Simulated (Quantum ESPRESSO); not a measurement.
# CrN (Pm-3m) in Quantum ESPRESSO: a series of runs, part 2 of 3

Quantum ESPRESSO 7.5. Earlier steps stand in the parts before.

**3. Wannier functions, LDA, collinear spin, ferromagnetic start**

Contents of pw.in:

```
&CONTROL
  calculation = 'scf'
  prefix = 'pwscf'
  outdir = './tmp'
  pseudo_dir = './pseudo'
  tprnfor = .true.
  tstress = .true.
  disk_io = 'low'
/
&SYSTEM
  ibrav = 0
  nat = 2
  ntyp = 2
  ecutwfc = 94
  nbnd = 19
  occupations = 'smearing'
  smearing = 'fd'
  degauss = 0.00367493
  nspin = 2
  starting_magnetization(1) = 0.2143
  starting_magnetization(2) = 0
/
&ELECTRONS
  conv_thr = 4d-10
  electron_maxstep = 120
  mixing_beta = 0.3
/
ATOMIC_SPECIES
Cr    51.9961 Cr.upf
N     14.0070 N.upf
CELL_PARAMETERS angstrom
   2.6064777300    0.0000000000    0.0000000000
   0.0000000000    2.6064777300    0.0000000000
   0.0000000000    0.0000000000    2.6064777300
ATOMIC_POSITIONS angstrom
Cr     0.0000000000    0.0000000000    0.0000000000
N      1.3032388650    1.3032388650    1.3032388650
K_POINTS automatic
8 8 8 0 0 0
```

nscf.in is that of step 2.

Contents of pw2wan_up.in:

```
&INPUTPP
  prefix = 'pwscf'
  outdir = './tmp'
  seedname = 'w_up'
  write_mmn = .true.
  write_amn = .true.
  spin_component = 'up'
/
```

Contents of pw2wan_dn.in:

```
&INPUTPP
  prefix = 'pwscf'
  outdir = './tmp'
  seedname = 'w_dn'
  write_mmn = .true.
  write_amn = .true.
  spin_component = 'down'
/
```

bands.in is that of step 2.

Changes to w_up.win since step 2:

```diff
@@ -3,3 +3,3 @@
 guiding_centres = true
-dis_froz_max = 18.87
+dis_froz_max = 17.87
 dis_num_iter = 600
@@ -7,3 +7,3 @@
 dis_conv_tol = 1.0d-9
-num_iter = 1200
+num_iter = 0
 search_shells = 100
```

Changes to w_dn.win since step 2:

```diff
@@ -3,3 +3,3 @@
 guiding_centres = true
-dis_froz_max = 17.87
+dis_froz_max = 18.87
 dis_num_iter = 600
@@ -7,3 +7,3 @@
 dis_conv_tol = 1.0d-9
-num_iter = 1200
+num_iter = 0
 search_shells = 100
```

Potentials or basis: PseudoDojo 0.4.1 SR LDA standard.

Run with:

```
OMP_NUM_THREADS=1 pw.x -in pw.in > pw.out
OMP_NUM_THREADS=1 pw.x -in nscf.in > nscf.out
wannier90.x -pp w_up
OMP_NUM_THREADS=1 pw2wannier90.x -in pw2wan_up.in > pw2wan_up.out
wannier90.x w_up
wannier90.x -pp w_dn
OMP_NUM_THREADS=1 pw2wannier90.x -in pw2wan_dn.in > pw2wan_dn.out
wannier90.x w_dn
OMP_NUM_THREADS=1 pw.x -in bands.in > bands.out
```

pw.out:

```text
This program is part of the open-source Quantum ESPRESSO suite
     for quantum simulation of materials; please cite
[... 9 lines left out ...]
     --------------------
     sticks:   dense  smooth     PW     G-vecs:    dense   smooth      PW
     Sum         725     725    221                14771    14771    2517

     Using Slab Decomposition

     bravais-lattice index     =            0
     lattice parameter (alat)  =       4.9255  a.u.
     unit-cell volume          =     119.4975 (a.u.)^3
     number of atoms/cell      =            2
     number of atomic types    =            2
     number of electrons       =        19.00
     number of Kohn-Sham states=           19
     kinetic-energy cutoff     =      94.0000  Ry
     charge density cutoff     =     376.0000  Ry
     scf convergence threshold =      4.0E-10
     mixing beta               =       0.3000
     number of iterations used =            8  plain     mixing
     Exchange-correlation= SLA  PW   NOGX NOGC
                           (   1   4   0   0   0   0   0)

     celldm(1)=   4.925529  celldm(2)=   0.000000  celldm(3)=   0.000000
     celldm(4)=   0.000000  celldm(5)=   0.000000  celldm(6)=   0.000000

     crystal axes: (cart. coord. in units of alat)
               a(1) = (   1.000000   0.000000   0.000000 )
               a(2) = (   0.000000   1.000000   0.000000 )
               a(3) = (   0.000000   0.000000   1.000000 )

     reciprocal axes: (cart. coord. in units 2 pi/alat)
               b(1) = (  1.000000  0.000000  0.000000 )
               b(2) = (  0.000000  1.000000  0.000000 )
               b(3) = (  0.000000  0.000000  1.000000 )

     PseudoPot. # 1 for Cr read from file:
     Cr.upf
[... 254 lines left out ...]
    39.6016  39.6016  39.6016
[... 195 lines left out ...]
   -55.1759 -27.1029 -27.1029 -27.0418   4.4388   9.9036   9.9036  10.5894
    17.5424  18.3451  19.2094  19.2094  19.9244  24.7002  25.5278  25.5278
    37.1371  40.1075  40.9656

          k =-0.5000-0.5000-0.5000 (  1856 PWs)   bands (ev):

   -55.1690 -27.0948 -27.0948 -27.0948   4.9327   9.7110   9.7110   9.7110
    18.3557  18.3557  20.0694  20.0694  20.0694  24.4093  24.4093  24.4093
    36.0440  41.0937  41.0937

 ------ SPIN DOWN ----------

          k = 0.0000 0.0000 0.0000 (  1839 PWs)   bands (ev):

   -54.1519 -25.6333 -25.6333 -25.6333  -0.2457  14.1954  14.1954  15.5695
    15.5695  15.5695  18.3107  18.3107  18.3107  22.6561  33.1648  33.1648
    39.8644  39.8644  39.8644
[... 195 lines left out ...]
   -54.0063 -25.9490 -25.9490 -25.8851   4.2363  10.1302  10.1302  10.7999
    18.4072  19.2934  19.9868  19.9868  20.6558  25.1193  25.8518  25.8518
    37.7026  40.2823  41.1371

          k =-0.5000-0.5000-0.5000 (  1856 PWs)   bands (ev):

   -53.9992 -25.9403 -25.9403 -25.9403   4.6852   9.9599   9.9599   9.9599
    19.3045  19.3045  20.8225  20.8225  20.8225  24.7405  24.7405  24.7405
    36.6177  41.2596  41.2596

     the Fermi energy is    16.8683 ev

!    total energy              =    -198.58136040 Ry
     estimated scf accuracy    <          1.6E-10 Ry
     smearing contrib. (-TS)   =      -0.00085508 Ry
     internal energy E=F+TS    =    -198.58050532 Ry

     The total energy is F=E-TS. E is the sum of the following terms:
     one-electron contribution =     -55.80104026 Ry
     hartree contribution      =      39.32867214 Ry
     xc contribution           =     -32.00978841 Ry
     ewald contribution        =    -150.09834879 Ry

     total magnetization       =     0.98 Bohr mag/cell
     absolute magnetization    =     1.28 Bohr mag/cell

     convergence has been achieved in  16 iterations

     Forces acting on atoms (cartesian axes, Ry/au):

     atom    1 type  1   force =     0.00000000    0.00000000    0.00000000
     atom    2 type  2   force =     0.00000000    0.00000000    0.00000000

     Total force =     0.000000     Total SCF correction =     0.000000

     Computing stress (Cartesian axis) and pressure

          total   stress  (Ry/bohr**3)                   (kbar)     P=     -457.62
  -0.00311082   0.00000000   0.00000000         -457.62        0.00        0.00
   0.00000000  -0.00311082   0.00000000            0.00     -457.62        0.00
   0.00000000   0.00000000  -0.00311082            0.00        0.00     -457.62

=------------------------------------------------------------------------------=
   JOB DONE.
=------------------------------------------------------------------------------=
```

What came out:

```yaml
Free_energy: -2701.8370 eV
Pressure: -45.8 GPa
Band_gap_on_the_k_mesh: none (metal or under the smearing width)
Net_moment: 0.98 μB per cell
Absolute_moment: 1.28 μB per cell
Site_moments: Cr +1.01; N -0.15 μB
Valence_electrons_inside_the_program's_atomic_spheres: Cr 11.60; N 4.78
Total_Wannier_spread: 26.33 Å² over 26 functions
RMS_miss_of_the_Wannier_bands: 0.007 eV
```

Levels at the corners of the path, in eV from the Fermi level:
Spin up:
| point | band 8 | band 9 | band 10 | band 11 | band 12 | band 13 |
| --- | --- | --- | --- | --- | --- | --- |
| Γ | -1.11 | -1.11 | -1.11 | 0.21 | 0.21 | 0.21 |
| X | -3.30 | -2.72 | 0.37 | 1.26 | 2.96 | 2.96 |
| M | -2.61 | -0.89 | -0.89 | -0.04 | 0.08 | 1.42 |
| Γ | -1.11 | -1.11 | -1.11 | 0.21 | 0.21 | 0.21 |
| R | -7.16 | 1.49 | 1.49 | 3.20 | 3.20 | 3.20 |
| X | -3.30 | -2.72 | 0.37 | 1.26 | 2.96 | 2.96 |
| M | -2.61 | -0.89 | -0.89 | -0.04 | 0.08 | 1.42 |
| R | -7.16 | 1.49 | 1.49 | 3.20 | 3.20 | 3.20 |
Spin down:
```csv
point,band 5,band 6,band 7,band 8,band 9,band 10,band 11,band 12,band 13,band 14
Γ,-17.11,-2.67,-2.67,-1.30,-1.30,-1.30,1.44,1.44,1.44,5.79
X,-14.87,-8.29,-2.90,-2.90,-1.96,1.61,2.04,3.51,3.51,9.57
M,-14.24,-5.53,-5.53,-1.91,-0.17,0.25,0.25,0.93,2.36,8.99
Γ,-17.11,-2.67,-2.67,-1.30,-1.30,-1.30,1.44,1.44,1.44,5.79
R,-12.18,-6.91,-6.91,-6.91,2.44,2.44,3.95,3.95,3.95,7.87
X,-14.87,-8.29,-2.90,-2.90,-1.96,1.61,2.04,3.51,3.51,9.57
M,-14.24,-5.53,-5.53,-1.91,-0.17,0.25,0.25,0.93,2.36,8.99
R,-12.18,-6.91,-6.91,-6.91,2.44,2.44,3.95,3.95,3.95,7.87
```

Spin up: Wannier functions:
```tsv
function	nearest atom	distance (Å)	spread (Å²)	on-site energy from the reference level (eV)
1	1 Cr	0.00	1.88	9.92
2	1 Cr	0.00	1.98	15.37
3	1 Cr	0.00	1.98	15.38
4	1 Cr	0.00	1.98	15.38
5	1 Cr	0.00	0.60	-1.06
6	1 Cr	0.00	0.60	-1.06
7	1 Cr	0.00	0.60	-1.06
8	1 Cr	0.00	0.60	-1.06
9	1 Cr	0.00	0.60	-1.06
10	2 N	0.00	0.61	-11.24
11	2 N	0.00	0.56	-1.25
12	2 N	0.00	0.56	-1.25
13	2 N	0.00	0.56	-1.25
```
Spin down: Wannier functions:
| function | nearest atom | distance (Å) | spread (Å²) | on-site energy from the reference level (eV) |
| --- | --- | --- | --- | --- |
| 1 | 1 Cr | 0.00 | 1.90 | 10.33 |
| 2 | 1 Cr | 0.00 | 1.99 | 15.74 |
| 3 | 1 Cr | 0.00 | 2.00 | 15.72 |
| 4 | 1 Cr | 0.00 | 1.99 | 15.73 |
| 5 | 1 Cr | 0.00 | 0.61 | -0.22 |
| 6 | 1 Cr | 0.00 | 0.61 | 0.07 |
| 7 | 1 Cr | 0.00 | 0.61 | 0.07 |
| 8 | 1 Cr | 0.00 | 0.61 | -0.22 |
| 9 | 1 Cr | 0.00 | 0.61 | 0.07 |
| 10 | 2 N | 0.00 | 0.60 | -11.48 |
| 11 | 2 N | 0.00 | 0.57 | -1.51 |
| 12 | 2 N | 0.00 | 0.57 | -1.51 |
| 13 | 2 N | 0.00 | 0.57 | -1.51 |

Parts of the spread (Å²): spin up: invariant 7.38, diagonal 0.000, off-diagonal 5.73, total 13.11; spin down: invariant 7.45, diagonal 0.000, off-diagonal 5.77, total 13.23. Against the direct bands the interpolation misses by 7 meV (root mean square) and 105 meV at most, for states up to 1 eV over the reference level.

Caveat: the pressure on the cell as given is tens of GPa; a cell with one magnetic atom can't hold antiferromagnetic order, which such compounds often take. With open d or f shells a metallic result of LDA can be an artefact of self-interaction; +U or a hybrid may open a gap.

(Continued in part 3 of 3.)
